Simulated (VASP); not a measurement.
# HgSe (P3_121) in VASP: further runs

The runs below take HgSe through relaxation of cell and atoms, with PBE.

Everything below comes from runs of VASP 6.6.1. Logs are shortened: lines on timing, memory, paths and dates and some standing lists are left out, and cuts for length are marked.

**1. The structure**

Symmetry: P3_121, No. 152, trigonal system. The conventional cell has a = 4.174 Å, b = 4.174 Å, c = 9.626 Å, α = 90.00°, β = 90.00°, γ = 120.00°. Around Hg (site symmetry 2) lie 2 Se at 2.54 Å. Se (site symmetry 2) is surrounded by 2 Hg at 2.54 Å.

Measurements of this composition are mostly on another form, of space group No. 216.

**2. Relaxation of cell and atoms, PBE**

Contents of INCAR:

```
SYSTEM = HgSe
PREC = Accurate
ENCUT = 600
EDIFF = 1E-6
ISMEAR = 0
SIGMA = 0.03
LREAL = .FALSE.
LASPH = .TRUE.
NELM = 80
ALGO = Normal
ISIF = 3
LWAVE = .FALSE.
LCHARG = .FALSE.
GGA = PE
IBRION = 2
NSW = 90
EDIFFG = -0.01
KPAR = 2
```

Contents of KPOINTS:

```
Automatic mesh
0
G
  9 9 3
  0 0 0
```

Contents of POSCAR:

```
HgSe
1.0
    4.1740000000      0.0000000000      0.0000000000
   -2.0870000000      3.6147900400      0.0000000000
    0.0000000000      0.0000000000      9.6260000000
Hg Se
3 3
Direct
    0.6660000000      0.0000000000      0.3333333300
    0.0000000000      0.6660000000      0.6666666700
    0.3340000000      0.3340000000      0.0000000000
    0.5400000000      0.0000000000      0.8333333300
    0.0000000000      0.5400000000      0.1666666700
    0.4600000000      0.4600000000      0.5000000000
```

Potentials or basis: VASP PAW PBE potentials, release 64 (Hg, Se).

Started as:

```sh
cat potpaw_PBE.64/Hg/POTCAR potpaw_PBE.64/Se/POTCAR > POTCAR
mpirun -np 2 vasp_std > vasp.out
```

OUTCAR:

```text
SYSTEM = HgSe
   PREC = Accurate
   ENCUT = 600
   EDIFF = 1E-6
   ISMEAR = 0
   LREAL = .FALSE.
   LASPH = .TRUE.
   NELM = 80
   ISIF = 3
   GGA = PE
   IBRION = 2
   NSW = 90
   EDIFFG = -0.01

 ion  position               nearest neighbor table
   1  0.666  0.000  0.333-   5 2.54   6 2.54   5 2.94   6 2.94   5 3.30   6 3.30
   2  0.000  0.666  0.667-   4 2.54   6 2.54   4 2.94   6 2.94   4 3.30   6 3.30
   3  0.334  0.334  0.000-   5 2.54   4 2.54   5 2.94   4 2.94   4 3.30   5 3.30
   4  0.540  0.000  0.833-   2 2.54   3 2.54   2 2.94   3 2.94   2 3.30   3 3.30
   5  0.000  0.540  0.167-   1 2.54   3 2.54   1 2.94   3 2.94   1 3.30   3 3.30
   6  0.460  0.460  0.500-   2 2.54   1 2.54   2 2.94   1 2.94   1 3.30   2 3.30

  LATTYP: Found a hexagonal cell.
 ALAT       =     4.1740000000
 C/A-ratio  =     2.3061811212

  Lattice vectors:

 A1 = (   4.1740000000,   0.0000000000,   0.0000000000)
 A2 = (  -2.0870000000,   3.6147900400,   0.0000000000)
 A3 = (   0.0000000000,   0.0000000000,   9.6260000000)

Analysis of symmetry for initial positions (statically):
=====================================================================
 Subroutine PRICEL returns:
 Original cell was already a primitive cell.

 Routine SETGRP: Setting up the symmetry group for a
 hexagonal supercell.

 Subroutine GETGRP returns: Found  6 space group operations
 (whereof  2 operations were pure point group operations)
 out of a pool of 24 trial point group operations.

The static configuration has the point symmetry C_2 .
 The point group associated with its full space group is D_3 .

Analysis of symmetry for dynamics (positions and initial velocities):
=====================================================================
 Subroutine PRICEL returns:
 Original cell was already a primitive cell.

 Routine SETGRP: Setting up the symmetry group for a
 hexagonal supercell.

 Subroutine GETGRP returns: Found  6 space group operations
 (whereof  2 operations were pure point group operations)
 out of a pool of 24 trial point group operations.

The dynamic configuration has the point symmetry C_2 .
 The point group associated with its full space group is D_3 .

 Subroutine INISYM returns: Found  6 space group operations
 (whereof  2 operations are pure point group operations),
 and found     1 'primitive' translations

----------------------------------------------------------------------------------------

                                     Primitive cell

  volume of cell :     145.2384

  direct lattice vectors                    reciprocal lattice vectors
     4.174000000  0.000000000  0.000000000     0.239578342  0.138320620  0.000000000
[... 97 lines left out ...]
   NSW    =     90    number of steps for IOM
   IBRION =      2    ionic relax: 0-MD 1-quasi-New 2-CG
   NFREE  =      1    steps in history (QN), initial steepest desc. (CG)
   ISIF   =      3    stress and relaxation
   ISYM   =      2    0-nonsym 1-usesym 2-fastsym
   POTIM  = 0.5000    time-step for ionic-motion
   TEBEG  =    0.0;   TEEND  =   0.0 temperature during run
   PSTRESS=    0.0 pullay stress
   NELECT =      54.0000    total number of electrons
   NUPDOWN=      -1.0000    fix difference up-down
   EMIN   =  10.00;   EMAX   =-10.00  energy-range for DOS
   EFERMI =   0.00;   METHOD = LEGACY
   ISMEAR =     0;   SIGMA  =   0.03  broadening in eV -4-tet -1-fermi 0-gaus
   EFERMI_NEDOS =   21; number of points for ismear=-14 and -15
   IALGO  =     38    algorithm
   IMIX   =      4    mixing-type and parameters
     AMIX     =   0.40;   BMIX     =  1.00
     AMIX_MAG =   1.60;   BMIX_MAG =  1.00
  volume/ion in A,a.u.               =      24.21       163.35
  Fermi-wavevector in a.u.,A,eV,Ry     =   1.177187  2.224562 18.854550  1.385770
  Thomas-Fermi vector in A             =   2.313538
   LORBIT       =      0    0 simple, 1 ext, 2 COOP (PROOUT), +10 PAW based schemes
   GGA     = PE    functional components
   LHFCALC =     F    Hartree Fock is set to
   AEXX    =    0.0000 exact exchange contribution
   IVDW    =     0    specifies the selected vdW correction
   LEPSILON=     F    determine dielectric tensor
   LRPA    =     F    only Hartree local field effects (RPA)
 conjugate gradient relaxation of ions
 non-spin polarized calculation
 Gauss-broadening in eV      SIGMA  =   0.03
  energy-cutoff  :      600.00
  volume of cell :      145.24
 maximum number of plane-waves:      4876
 NGX is ok and might be reduce to    36
   NGX = 17   NGY = 17   NGZ = 39

--------------------------------------- Ionic step        1  -------------------------------------------

 number of electron      54.0000005 magnetization

 Free energy of the ion-electron system (eV)
  ---------------------------------------------------
  ext. energy  EPLUGINS =         0.00000000
  ---------------------------------------------------
  free energy    TOTEN  =       -11.70290108 eV

  energy without entropy =      -11.70290108  energy(sigma->0) =      -11.70290108

 E-fermi :   2.9116     XC(G=0): -10.0099

 val. band max:        2.7626950267   @ k =   0.1111  -0.0000   0.3333
 cond. band min:       3.3639315379   @ k =   0.0000   0.0000   0.0000
 fundamental gap:      0.6012365112
 Fermi energy:         2.9115691216

 k-point     1 :       0.0000    0.0000    0.0000
  band No.  band energies     occupation
      1     -10.9755      2.00000
      2     -10.1228      2.00000
      3     -10.1228      2.00000
      4      -4.6017      2.00000
      5      -4.6017      2.00000
      6      -4.2917      2.00000
[... 944 lines left out ...]
  FREE ENERGIE OF THE ION-ELECTRON SYSTEM (eV)
  ---------------------------------------------------
  free  energy   TOTEN  =       -11.9482884041 eV

  energy  without entropy=      -11.9482884041  energy(sigma->0) =      -11.94828840

[... ionic steps 4 to 20 ...]

--------------------------------------- Ionic step       21  -------------------------------------------

 number of electron      54.0000002 magnetization

------------------------ aborting loop because EDIFF is reached ----------------------------------------
[... 75 lines left out ...]
--------------------------------------- Ionic step       23  -------------------------------------------

 number of electron      54.0000001 magnetization

 Free energy of the ion-electron system (eV)
  ---------------------------------------------------
  ext. energy  EPLUGINS =         0.00000000
  ---------------------------------------------------
  free energy    TOTEN  =       -12.08078701 eV

  energy without entropy =      -12.08078701  energy(sigma->0) =      -12.08078701

 E-fermi :   1.0687     XC(G=0):  -8.9408

 val. band max:        0.9373675314   @ k =   0.0000   0.0000   0.3333
 cond. band min:       2.0159018557   @ k =   0.0000   0.0000   0.0000
 fundamental gap:      1.0785343242
 Fermi energy:         1.0686588549

 k-point     1 :       0.0000    0.0000    0.0000
  band No.  band energies     occupation
      1     -11.9123      2.00000
      2     -11.2122      2.00000
      3     -11.2122      2.00000
      4      -5.9533      2.00000
      5      -5.9533      2.00000
      6      -5.5731      2.00000
[... 864 lines left out ...]
  FREE ENERGIE OF THE ION-ELECTRON SYSTEM (eV)
  ---------------------------------------------------
  free  energy   TOTEN  =       -12.0807870082 eV

  energy  without entropy=      -12.0807870082  energy(sigma->0) =      -12.08078701

 reached required accuracy - stopping structural energy minimisation
```

Run time: 17 min. Hardware: 2 MPI ranks of Intel Xeon Platinum 8375C at 2.90GHz (Ice Lake), shared host; peak memory 0.42 GiB.

What came out:

* Free energy: -12.0808 eV
* Relaxed volume: 29.73 Å³/atom
* Relaxed cell: a = 4.549 Å, b = 4.549 Å, c = 9.957 Å, α = 90.00°, β = 90.00°, γ = 120.00°
* Space group after relaxing (to 0.05 Å): P3_121 (No. 152)
* Energy gained by relaxing: 63.0 meV/atom
* Ionic steps: 23
* Pressure after relaxing: 0.0 GPa
* Largest force after relaxing: 0.005 eV/Å
* Band gap on the k mesh: 1.08 eV, indirect (least direct gap 1.12 eV)

Forces on the atoms (eV/Å):
```
Hg   0.001  0.000  0.000
Hg  -0.001  0.001  0.000
Hg  -0.001 -0.001  0.000
Se  -0.005  0.000  0.000
Se   0.002 -0.004  0.000
Se   0.002  0.004  0.000
```

Step by step:
| step | energy change (eV) | largest force (eV/Å) | pressure (GPa) | volume (Å³) |
| --- | --- | --- | --- | --- |
| 1 | 0.0000 | 0.2015 | 6.18 | 145.24 |
| 2 | -0.2023 | 0.5377 | -1.85 | 165.76 |
| 3 | -0.2454 | 0.3433 | 0.10 | 159.05 |
| 4 | -0.2619 | 0.3074 | 0.10 | 159.82 |
| 5 | -0.3006 | 0.1836 | 0.14 | 162.13 |
| 6 | -0.3196 | 0.1395 | 0.43 | 166.78 |
| 7 | -0.3229 | 0.1148 | 0.32 | 165.44 |
| 8 | -0.3257 | 0.1226 | -0.53 | 169.04 |
| 9 | -0.3265 | 0.1201 | -0.26 | 167.84 |
| 10 | -0.3324 | 0.1143 | -0.23 | 168.35 |
| 11 | -0.3468 | 0.0956 | -0.14 | 169.85 |
| 12 | -0.3613 | 0.0425 | 0.18 | 172.81 |
| 13 | -0.3672 | 0.0885 | -0.27 | 175.63 |
| 14 | -0.3676 | 0.1147 | -0.40 | 176.51 |
| 15 | -0.3707 | 0.1019 | -0.34 | 176.91 |
| 16 | -0.3764 | 0.0649 | -0.17 | 178.09 |
| 17 | -0.3718 | 0.0577 | 0.17 | 180.45 |
| 18 | -0.3772 | 0.0454 | -0.09 | 178.75 |
| 19 | -0.3775 | 0.0182 | 0.03 | 178.23 |
| 20 | -0.3775 | 0.0141 | 0.08 | 178.05 |
| 21 | -0.3775 | 0.0149 | 0.05 | 178.13 |
| 22 | -0.3777 | 0.0107 | 0.03 | 178.20 |
| 23 | -0.3779 | 0.0049 | -0.01 | 178.41 |

Final structure:
```xyz
6
Lattice="4.5486 0.0000 0.0000 -2.2743 3.9392 0.0000 0.0000 0.0000 9.9569" Properties=species:S:1:pos:R:3 pbc="T T T"
Hg    3.3173    0.0000    3.3190
Hg    2.8900    2.8728    6.6380
Hg    0.6157    1.0664    0.0000
Se    2.2025    0.0000    8.2974
Se   -1.1012    1.9074    1.6595
Se    1.1731    2.0318    4.9785
```

Levels at points of the mesh, in eV from the valence-band top:
```
           k point  band 25  band 26  band 27  band 28  band 29  band 30
(0.00, 0.00, 0.00)    -0.12    -0.04    -0.04     1.08     2.83     2.83
```

Caveat: the volume moved by over 15 % at a fixed basis, so the end points are rough; spin-orbit coupling is left out, which moves the levels of the heavy elements; an odd mesh through Γ misses points on the zone boundary, where band edges often lie.

**3. Relaxation of cell and atoms, PBE**

This run uses another cell than the first one, of 29.73 Å³/atom, 1.228 times its volume.

Edit INCAR of step 2 so:

```diff
@@ -3,3 +3,3 @@
 ENCUT = 600
-EDIFF = 1E-6
+EDIFF = 1E-7
 ISMEAR = 0
@@ -16,3 +16,3 @@
 NSW = 90
-EDIFFG = -0.01
+EDIFFG = -0.005
 KPAR = 2
```

KPOINTS is that of step 2.

Contents of POSCAR:

```
HgSe                                    
1.0
    4.5485866415      0.0000000000     -0.0000000000
   -2.2742933207      3.9391915887     -0.0000000000
    0.0000000000      0.0000000000      9.9569380577
  Hg              Se            
     3     3
Direct
     0.7292951424701647    0.0000000000000000    0.3333333300000021
     0.9999999999985539    0.7292951424672730    0.6666666699999979
     0.2707048575312809    0.2707048575327268    0.0000000000000000
     0.4842122571072130    0.0000000000000000    0.8333333300000021
     0.0000000000014784    0.4842122571101695    0.1666666699999979
     0.5157877428913087    0.5157877428898304    0.5000000000000000
```

Potentials or basis: VASP PAW PBE potentials, release 64 (Hg, Se).

Started as:

```sh
cat potpaw_PBE.64/Hg/POTCAR potpaw_PBE.64/Se/POTCAR > POTCAR
mpirun -np 2 vasp_std > vasp.out
```

Wall time 3.5 min (2 MPI ranks of Intel Xeon Platinum 8375C at 2.90GHz (Ice Lake), shared host); peak memory 0.44 GiB.

Results (log left out):

- Free energy: -12.0880 eV
- Relaxed volume: 29.77 Å³/atom
- Relaxed cell: a = 4.549 Å, b = 4.549 Å, c = 9.966 Å, α = 90.00°, β = 90.00°, γ = 120.00°
- Space group after relaxing (to 0.05 Å): P3_121 (No. 152)
- Energy gained by relaxing: 0.0 meV/atom
- Ionic steps: 5
- Pressure after relaxing: 0.0 GPa
- Largest force after relaxing: 0.004 eV/Å
- Band gap on the k mesh: 1.08 eV, indirect (least direct gap 1.11 eV)

Forces in eV/Å, atoms in the order of the input:
```
Hg   0.004  0.000  0.000
Hg  -0.002  0.003  0.000
Hg  -0.002 -0.003  0.000
Se  -0.003  0.000  0.000
Se   0.001 -0.002  0.000
Se   0.001  0.002  0.000
```

Final structure:
```cif
data_structure
_symmetry_space_group_name_H-M 'P 1'
_symmetry_Int_Tables_number 1
_cell_length_a 4.5489
_cell_length_b 4.5489
_cell_length_c 9.9661
_cell_angle_alpha 90.000
_cell_angle_beta 90.000
_cell_angle_gamma 120.000
_cell_volume 178.59
loop_
_atom_site_label
_atom_site_type_symbol
_atom_site_fract_x
_atom_site_fract_y
_atom_site_fract_z
_atom_site_occupancy
Hg1 Hg 0.72940 0.00000 0.33333 1
Hg2 Hg 0.00000 0.72940 0.66667 1
Hg3 Hg 0.27060 0.27060 0.00000 1
Se1 Se 0.48384 0.00000 0.83333 1
Se2 Se 0.00000 0.48384 0.16667 1
Se3 Se 0.51616 0.51616 0.50000 1
```

Levels at points of the mesh, in eV from the valence-band top:
```tsv
k point	band 25	band 26	band 27	band 28	band 29	band 30
(0.00, 0.00, 0.00)	-0.12	-0.04	-0.04	1.08	2.84	2.84
```

Caveat: spin-orbit coupling is left out, which moves the levels of the heavy elements; an odd mesh through Γ misses points on the zone boundary, where band edges often lie.

**4. Relaxation of cell and atoms, PBE, target pressure 2.25 GPa, at which the enthalpy is minimised**

Contents of INCAR:

```
PREC = Accurate
ENCUT = 600
EDIFF = 1E-6
ISMEAR = 0
SIGMA = 0.03
LREAL = F
LASPH = T
NELM = 80
ALGO = Normal
ISIF = 3
LWAVE = F
LCHARG = F
GGA = PE
IBRION = 2
NSW = 90
EDIFFG = -0.01
PSTRESS = 22.5
KPAR = 2
```

Contents of KPOINTS:

```
regular mesh
0
Gamma
  9 9 3
```

Contents of POSCAR:

```
HgSe
1.0
    4.1740000000      0.0000000000      0.0000000000
   -2.0870000000      3.6147900400      0.0000000000
    0.0000000000      0.0000000000      9.6260000000
Hg Se
3 3
Direct
    0.6660000000      0.0000000000      0.3333333300
    0.0000000000      0.6660000000      0.6666666700
    0.3340000000      0.3340000000      0.0000000000
    0.5400000000      0.0000000000      0.8333333300
    0.0000000000      0.5400000000      0.1666666700
    0.4600000000      0.4600000000      0.5000000000
```

Started as:

```sh
cat potpaw_PBE.64/Hg/POTCAR potpaw_PBE.64/Se/POTCAR > POTCAR
mpirun -np 2 vasp_std > vasp.out
```

It took 6.2 min on 2 MPI ranks of Intel Xeon 6975P-C (Granite Rapids), shared host; peak memory 0.4 GiB.

Results (log left out):

```
Free energy                                            : -11.9644 eV
Relaxed volume                                         : 26.03 Å³/atom
Relaxed cell                                           : a = 4.300 Å, b = 4.300 Å, c = 9.752 Å, α = 90.00°, β = 90.00°, γ = 120.00°
Space group after relaxing (to 0.05 Å)                 : P3_121 (No. 152)
Energy change on relaxing (the enthalpy is what falls) : -43.6 meV/atom
Ionic steps                                            : 15
Pressure after relaxing                                : 2.2 GPa
Largest force after relaxing                           : 0.005 eV/Å
Band gap on the k mesh                                 : 0.61 eV, indirect (least direct gap 0.67 eV)
```

Forces on the atoms (eV/Å):
```
Hg   0.002  0.000  0.000
Hg  -0.001  0.002  0.000
Hg  -0.001 -0.002  0.000
Se  -0.005  0.000  0.000
Se   0.002 -0.004  0.000
Se   0.002  0.004  0.000
```

Stress tensor (GPa, compression positive):
```
2.21 0.00 0.00
0.00 2.21 0.00
0.00 0.00 2.31
```

Step by step:
| step | energy change (eV) | largest force (eV/Å) | pressure (GPa) | volume (Å³) |
| --- | --- | --- | --- | --- |
| 1 | 0.0000 | 0.2015 | 6.18 | 145.24 |
| 2 | -0.2408 | 0.3249 | 0.38 | 158.08 |
| 3 | -0.2027 | 0.1441 | 2.30 | 153.06 |
| 4 | -0.2099 | 0.1272 | 2.29 | 153.37 |
| 5 | -0.2293 | 0.0726 | 2.29 | 154.28 |
| 6 | -0.2575 | 0.0495 | 2.32 | 156.12 |
| 7 | -0.2496 | 0.0365 | 2.29 | 155.50 |
| 8 | -0.2557 | 0.0334 | 2.15 | 155.90 |
| 9 | -0.2583 | 0.0321 | 2.09 | 156.09 |
| 10 | -0.2585 | 0.0315 | 2.10 | 156.09 |
| 11 | -0.2589 | 0.0276 | 2.12 | 156.09 |
| 12 | -0.2596 | 0.0202 | 2.16 | 156.10 |
| 13 | -0.2604 | 0.0063 | 2.25 | 156.11 |
| 14 | -0.2605 | 0.0034 | 2.27 | 156.12 |
| 15 | -0.2615 | 0.0047 | 2.24 | 156.18 |

Final structure:
```
CELL_PARAMETERS angstrom
4.30023 0.00000 0.00000
-2.15011 3.72410 0.00000
0.00000 0.00000 9.75249
ATOMIC_POSITIONS crystal
Hg 0.67574 0.00000 0.33333
Hg 0.00000 0.67574 0.66667
Hg 0.32426 0.32426 0.00000
Se 0.52768 0.00000 0.83333
Se 0.00000 0.52768 0.16667
Se 0.47232 0.47232 0.50000
```

Levels at points of the mesh, in eV from the valence-band top:
```csv
k point,band 24,band 25,band 26,band 27,band 28,band 29,band 30,band 31
"(0.00, 0.00, 0.00)",-1.26,-0.28,-0.06,-0.06,0.61,2.65,2.65,4.34
```

Caveat: the cell is relaxed towards a set pressure, so the enthalpy falls and the energy may rise; spin-orbit coupling is left out, which moves the levels of the heavy elements; an odd mesh through Γ misses points on the zone boundary, where band edges often lie.

(Continued in part 2 of 2.)
